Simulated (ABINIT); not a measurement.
# TiTe (P1) in ABINIT: single point with LDA

Aim: the single point of TiTe with LDA.

Everything below comes from runs of ABINIT 10.8.3 (patched build). Logs are shortened: lines on timing, memory, paths and dates and some standing lists are left out, and cuts for length are marked. The log counts tension as positive stress, the text compression.

## (1) The cell of the first run

The typed cell holds 2 atoms: a = 4.619 Å, b = 4.678 Å, c = 4.683 Å, α = 59.95°, β = 61.56°, γ = 60.45°.

The cell comes from a database or a generator and needn't be the stable form of this composition.

## (2) Single point, LDA (cell strained at random)

run.abi

```
pp_dirpath "./"
pseudos "Ti.upf, Te.upf"

acell 3*1.0
rprim
    -0.0533545274     6.1204978848     6.2222482982
     6.2944188286    -0.0368099752     6.2057037460
     6.3520516960     6.1615880896    -0.0944447323
ntypat 2
znucl 22 52
natom 2
typat 1 2
xred
     0.0000000000     0.0000000000     0.0000000000
     0.2500000000     0.2500000000     0.2500000000
chkprim 0
chksymtnons 0
tolsym 1.0e-6

ecut 35.0

kptopt 1
ngkpt 5 5 5
nshiftk 1
shiftk 0.0 0.0 0.0

ixc 7

nband 18
occopt 3
tsmear 0.05 eV

nstep 100
tolvrs 1.0e-10

iomode 3
prtwf 0
prtden 0
prteig 0
prtebands 0
enunit 1
```

Potentials or basis: PseudoDojo NC SR LDA v0.4.1 standard.

On the command line:

```
$ abinit run.abi > log 2>&1
```

run.abo:

```text
.Version 10.8.3 of ABINIT
 Symmetries : space group P1 (#  1); Bravais aP (primitive triclinic)
================================================================================
 Values of the parameters that define the memory need of the present run
     intxc =       0    ionmov =       0      iscf =       7    lmnmax =       6
     lnmax =       6     mgfft =      48  mpssoang =       3    mqgrid =    3001
     natom =       2  nloc_mem =       1    nspden =       1   nspinor =       1
    nsppol =       1      nsym =       1    n1xccc =    2501    ntypat =       2
    occopt =       3   xclevel =       1
       mpw =        4855          nfft =      110592          nkpt =          63
================================================================================
================================================================================

--------------------------------------------------------------------------------
------------- Echo of variables that govern the present computation ------------
--------------------------------------------------------------------------------
 -outvars: echo values of preprocessed input variables --------
            acell      1.0000000000E+00  1.0000000000E+00  1.0000000000E+00 Bohr
              amu      4.78800000E+01  1.27600000E+02
          chkprim           0
      chksymtnons           0
             ecut      3.50000000E+01 Hartree
           enunit           1
                       outvar_i_n : Printing only first  50 k-points.
              ixc           7
                       outvar_i_n : Printing only first  50 k-points.
         kptrlatt        5    0    0      0    5    0      0    0    5
          kptrlen      4.36404958E+01
            natom           2
            nband          18
            ngfft          48      48      48
             nkpt          63
            nstep         100
             nsym           1
           ntypat           2
                       prtocc : prtvol=0, do not print more k-points.
           occopt           3
           prtden           0
        prtebands           0
           prteig           0
            prtwf           0
            rprim     -5.3354527400E-02  6.1204978848E+00  6.2222482982E+00
                       6.2944188286E+00 -3.6809975200E-02  6.2057037460E+00
                       6.3520516960E+00  6.1615880896E+00 -9.4444732300E-02
          spgroup           1
           tolsym      1.00000000E-06
           tolvrs      1.00000000E-10
           tsmear      1.83746611E-03 Hartree
            typat      1  2
                       outvars : Printing only first  50 k-points.
           xangst      0.0000000000E+00  0.0000000000E+00  0.0000000000E+00
                       1.6659974989E+00  1.6199802489E+00  1.6316527489E+00
            xcart      0.0000000000E+00  0.0000000000E+00  0.0000000000E+00
                       3.1482789993E+00  3.0613189998E+00  3.0833768280E+00
             xred      0.0000000000E+00  0.0000000000E+00  0.0000000000E+00
                       2.5000000000E-01  2.5000000000E-01  2.5000000000E-01
            znucl       22.00000   52.00000

================================================================================

 chkinp: Checking input parameters for consistency.

================================================================================
== DATASET  1 ==================================================================

--- !DatasetInfo
iteration_state: {dtset: 1, }
dimensions: {natom: 2, nkpt: 63, mband: 18, nsppol: 1, nspinor: 1, nspden: 1, mpw: 4855, }
cutoff_energies: {ecut:  35.0, pawecutdg:  -1.0, }
electrons: {nelect:   2.80000000E+01, charge:   0.00000000E+00, occopt:   3.00000000E+00, tsmear:   1.83746611E-03, }
meta: {optdriver: 0, ionmov: 0, optcell: 0, iscf: 7, paral_kgb: 0, }
...

 Exchange-correlation functional for the present dataset will be:
  LDA: Perdew-Wang 92 LSD fit to Ceperley-Alder data - ixc=7
  J.P.Perdew and Y.Wang, PRB 45, 13244 (1992)

 Real(R)+Recip(G) space primitive vectors, cartesian coordinates (Bohr,Bohr^-1):
 R(1)= -0.0533545  6.1204979  6.2222483  G(1)= -0.0780725  0.0817070  0.0796732
 R(2)=  6.2944188 -0.0368100  6.2057037  G(2)=  0.0794681 -0.0806974  0.0800592
 R(3)=  6.3520517  6.1615881 -0.0944447  G(3)=  0.0780266  0.0806516 -0.0786636
 Unit cell volume ucvol=  4.8971819E+02 bohr^3
 Angles (23,13,12)=  5.99526434E+01  6.15608499E+01  6.04470653E+01 degrees

 getcut: wavevector=  0.0000  0.0000  0.0000  ngfft=  48  48  48
         ecut(hartree)=     35.000   => boxcut(ratio)=   2.03676

--- Pseudopotential description ------------------------------------------------
- pspini: atom type   1  psp file is ./Ti.upf
12 -1012 2 -1 1568                            pspcod,pspxc,lmax,lloc,mmax
     nproj     2     2     2

- pspini: atom type   2  psp file is ./Te.upf
12 -1012 2 -1 1278                            pspcod,pspxc,lmax,lloc,mmax
     nproj     2     2     2

   1.42796718E+03                                ecore*ucvol(ha*bohr**3)
--------------------------------------------------------------------------------

================================================================================

--- !BeginCycle
iteration_state: {dtset: 1, }
solver: {iscf: 7, nstep: 100, nline: 4, wfoptalg: 0, }
tolerances: {tolvrs: 1.00E-10, }
...

     iter   Etot(hartree)      deltaE(h)  residm     vres2
 ETOT  1  -163.72552477021    -1.637E+02 8.741E-01 2.986E+02
 ETOT  2  -163.27700945780     4.485E-01 1.870E-01 3.921E+03
 ETOT  3  -163.93865735462    -6.616E-01 3.007E-02 1.200E+02
 ETOT  4  -163.95279781180    -1.414E-02 2.373E-02 3.469E+01
 ETOT  5  -163.95799959453    -5.202E-03 6.854E-03 1.356E+00
 ETOT  6  -163.95824340992    -2.438E-04 6.182E-03 2.374E-01
 ETOT  7  -163.95829982927    -5.642E-05 2.331E-03 6.692E-03
 ETOT  8  -163.95830464457    -4.815E-06 1.506E-03 2.556E-03
 ETOT  9  -163.95830556854    -9.240E-07 4.183E-04 1.939E-04
 ETOT 10  -163.95830577262    -2.041E-07 2.442E-04 1.038E-04
 ETOT 11  -163.95830587767    -1.050E-07 6.333E-05 3.941E-05
 ETOT 12  -163.95830591057    -3.290E-08 9.944E-05 1.124E-06
 ETOT 13  -163.95830592140    -1.082E-08 1.934E-05 1.274E-07
 ETOT 14  -163.95830592565    -4.256E-09 4.817E-05 8.874E-09
 ETOT 15  -163.95830592736    -1.710E-09 1.984E-05 4.324E-09
 ETOT 16  -163.95830592805    -6.901E-10 4.895E-05 1.288E-09
 ETOT 17  -163.95830592833    -2.806E-10 2.002E-05 2.173E-10
 ETOT 18  -163.95830592845    -1.159E-10 4.847E-05 2.021E-10
 ETOT 19  -163.95830592850    -4.758E-11 1.962E-05 4.479E-11

 At SCF step   19       vres2   =  4.48E-11 < tolvrs=  1.00E-10 =>converged.

 Cartesian components of stress tensor (hartree/bohr^3)
  sigma(1 1)=  3.32991682E-04  sigma(3 2)= -7.24065125E-06
  sigma(2 2)=  3.10537467E-04  sigma(3 1)= -1.09681254E-05
  sigma(3 3)=  3.22809610E-04  sigma(2 1)= -2.49282460E-07

--- !ResultsGS
iteration_state: {dtset: 1, }
comment   : Summary of ground state results
lattice_vectors:
- [ -0.0533545,   6.1204979,   6.2222483, ]
- [  6.2944188,  -0.0368100,   6.2057037, ]
- [  6.3520517,   6.1615881,  -0.0944447, ]
lattice_lengths: [   8.72810,    8.83922,    8.85001, ]
lattice_angles: [ 59.953,  61.561,  60.447, ] # degrees, (23, 13, 12)
lattice_volume:   4.8971819E+02
convergence: {deltae: -4.758E-11, res2:  4.479E-11, residm:  1.962E-05, diffor: null, }
etotal    :  -1.63958306E+02
entropy   :   0.00000000E+00
fermie    :   1.37287112E-01
cartesian_stress_tensor: # hartree/bohr^3
- [  3.32991682E-04,  -2.49282460E-07,  -1.09681254E-05, ]
- [ -2.49282460E-07,   3.10537467E-04,  -7.24065125E-06, ]
- [ -1.09681254E-05,  -7.24065125E-06,   3.22809610E-04, ]
pressure_GPa:  -9.4769E+00
xred      :
- [  0.0000E+00,   0.0000E+00,   0.0000E+00, Ti]
- [  2.5000E-01,   2.5000E-01,   2.5000E-01, Te]
cartesian_forces: # hartree/bohr
- [ -8.60158178E-04,  -1.23799856E-03,  -5.54157394E-05, ]
- [  8.60158178E-04,   1.23799856E-03,   5.54157394E-05, ]
force_length_stats: {min:   1.50850371E-03, max:   1.50850371E-03, mean:   1.50850371E-03, }
...

 Integrated electronic density in atomic spheres:
 ------------------------------------------------
 Atom  Sphere_radius  Integrated_density
    1        2.00000          9.49151954
    2        2.00000         11.97012380
================================================================================

 ----iterations are completed or convergence reached----

 Mean square residual over all n,k,spin=   66.933E-09; max=  19.620E-06
 reduced coordinates (array xred) for    2 atoms
       0.000000000000      0.000000000000      0.000000000000
       0.250000000000      0.250000000000      0.250000000000
 rms dE/dt=  9.4150E-03; max dE/dt=  1.3087E-02; dE/dt below (all hartree)
    1       0.007876089870      0.005712485742      0.013086601226
    2      -0.007876079630     -0.005712551855     -0.013086544169

 cartesian coordinates (angstrom) at end:
    1      0.00000000000000     0.00000000000000     0.00000000000000
    2      1.66599749886383     1.61998024889951     1.63165274888382

 cartesian forces (hartree/bohr) at end:
    1     -0.00086015817826    -0.00123799856404    -0.00005541573944
    2      0.00086015817826     0.00123799856404     0.00005541573944
 frms,max,avg= 8.7093502E-04 1.2379986E-03   8.006E-10 -5.387E-09  4.483E-09 h/b

 cartesian forces (eV/Angstrom) at end:
    1     -0.04423111191271    -0.06366044573873    -0.00284959189458
    2      0.04423111191271     0.06366044573873     0.00284959189458
 frms,max,avg= 4.4785280E-02 6.3660446E-02   4.117E-08 -2.770E-07  2.305E-07 e/A
 length scales=  1.000000000000  1.000000000000  1.000000000000 bohr
              =  0.529177210544  0.529177210544  0.529177210544 angstroms
 Fermi (or HOMO) energy (eV) =   3.73577   Average Vxc (eV)=  -8.89328
 Eigenvalues (   eV  ) for nkpt=  63  k points:
 kpt#   1, nband= 18, wtk=  0.00800, kpt=  0.0000  0.0000  0.0000 (reduced coord)
 -53.47315  -33.33394  -33.33266  -33.33151  -33.32051  -33.31858  -30.04369  -30.03550
 -30.02685   -8.17999    0.82425    0.85213    0.87880    3.79744    3.84792    4.57796
   5.94343    6.00284
 prteigrs : prtvol=0 or 1, do not print more k-points.

--- !EnergyTerms
iteration_state     : {dtset: 1, }
comment             : Components of total free energy in Hartree
kinetic             :  8.03997362009162E+01
hartree             :  5.00471915032606E+01
xc                  : -3.27951381140784E+01
Ewald energy        : -8.55930341362675E+01
psp_core            :  2.91589575157980E+00
local_psp           : -1.50179222769887E+02
non_local_psp       : -2.87517496164761E+01
internal            : -1.63956321180953E+02
'-kT*entropy'       : -1.98474754276819E-03
total_energy        : -1.63958305928495E+02
total_energy_eV     : -4.46153279085700E+03
band_energy         : -2.30253133226613E+01
...

 Cartesian components of stress tensor (hartree/bohr^3)
  sigma(1 1)=  3.32991682E-04  sigma(3 2)= -7.24065125E-06
  sigma(2 2)=  3.10537467E-04  sigma(3 1)= -1.09681254E-05
  sigma(3 3)=  3.22809610E-04  sigma(2 1)= -2.49282460E-07

-Cartesian components of stress tensor (GPa)         [Pressure= -9.4769E+00 GPa]
- sigma(1 1)=  9.79695351E+00  sigma(3 2)= -2.13027315E-01
- sigma(2 2)=  9.13632772E+00  sigma(3 1)= -3.22693389E-01
- sigma(3 3)=  9.49738662E+00  sigma(2 1)= -7.33414318E-03

== END DATASET(S) ==============================================================
================================================================================

 -outvars: echo values of variables after computation  --------
            acell      1.0000000000E+00  1.0000000000E+00  1.0000000000E+00 Bohr
           etotal     -1.6395830593E+02
            fcart     -8.6015817826E-04 -1.2379985640E-03 -5.5415739438E-05
                       8.6015817826E-04  1.2379985640E-03  5.5415739438E-05
            rprim     -5.3354527400E-02  6.1204978848E+00  6.2222482982E+00
                       6.2944188286E+00 -3.6809975200E-02  6.2057037460E+00
                       6.3520516960E+00  6.1615880896E+00 -9.4444732300E-02
           strten      3.3299168168E-04  3.1053746737E-04  3.2280960988E-04
                      -7.2406512522E-06 -1.0968125365E-05 -2.4928245974E-07
           xangst      0.0000000000E+00  0.0000000000E+00  0.0000000000E+00
                       1.6659974989E+00  1.6199802489E+00  1.6316527489E+00
             xred      0.0000000000E+00  0.0000000000E+00  0.0000000000E+00
                       2.5000000000E-01  2.5000000000E-01  2.5000000000E-01
 Calculation completed.
```

Run time: 11 min. Hardware: 1 thread of AMD EPYC 7R43 (Zen 3), shared host; peak memory 0.15 GiB.

What came out:

| Quantity | Value |
| --- | --- |
| Free energy | -4461.5328 eV |
| Largest force | 0.078 eV/Å |
| Band gap on the k mesh | none (metal or under the smearing width) |
| Valence electrons inside the program's atomic spheres | Ti 9.49; Te 11.97 |

Forces in eV/Å, atoms in the order of the input:
```
Ti  -0.044 -0.064 -0.003
Te   0.044  0.064  0.003
```

Levels at points of the mesh, in eV from the Fermi level:
| k point | band 11 | band 12 | band 13 | band 14 | band 15 | band 16 | band 17 | band 18 |
| --- | --- | --- | --- | --- | --- | --- | --- | --- |
| (0.00, 0.00, 0.00) | -2.91 | -2.88 | -2.86 | 0.06 | 0.11 | 0.84 | 2.21 | 2.27 |

Caveat: the cutoff is too short for stress, so the log's stress isn't used.
